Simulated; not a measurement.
# Be started on a B site in zincblende BN, 64 atoms, charge −1

All numbers come from an electronic-structure code (PAW, plane waves, no spin–orbit coupling) at the single k point (¼, ¼, ¼) without its symmetry partners. The atoms were relaxed with PBEsol in a fixed cell; other functionals are single points on those atoms unless said otherwise. The valence top and gap of the host come from its small cell on a dense mesh, with the band extrema sought between the mesh points, lined up by the mean potential, PBEsol gap 4.30 eV, HSE06 gap 5.80 eV. The charge correction uses an assumed dielectric constant of 7.1.

Cell: a = 7.212 Å, b = 7.212 Å, c = 7.212 Å, α = 90.00°, β = 90.00°, γ = 90.00°.

Nearest atoms after relaxation, from the placed atom (for vacancies from the middle of the vacant sites): N at 1.64 Å, N at 1.64 Å, N at 1.64 Å, N at 1.65 Å, B at 2.54 Å, B at 2.54 Å, B at 2.54 Å, B at 2.55 Å.

Chemical potentials μ are those of reference phases of the elements at zero temperature by the same functional (the usual solids, diamond for C, grey Sn, and the molecules H2, N2, O2, F2, Cl2, Br2 and S8).

| functional | E(defect) − E(host) − Σ nμ + q·E_VBM (eV) | monopole (eV) | alignment (eV) | formation energy at E_F = VBM (eV) | moment (μB) | wall time, shared host |
| --- | --- | --- | --- | --- | --- | --- |
| PBEsol | 2.33 | 0.40 | 0.02 | 2.75 | 0 (no spin) | 3.2 s on NVIDIA GB200 (relaxation) |

Question: Estimate the formation energy and moment that HSE06 gives on these atoms.

Answer: 3.44 eV at E_F = VBM (3.01 eV before the monopole term 0.40 eV and the alignment 0.03 eV), moment 0 (no spin).

Question: How does the monopole term follow by hand for this cubic cell?

Answer: q²·α·e²/(4πε₀)/(2εL) with the Madelung constant α = 2.837 and e²/4πε₀ = 14.40 eV·Å: 1 × 2.837 × 14.40 / (2 × 7.1 × 7.212) = 0.40 eV.

All elements are taken at their own reference at once; growth conditions shift these energies, within the limits that competing phases set.

One k point and a cell of this size can leave errors of several tenths of an eV in such numbers.
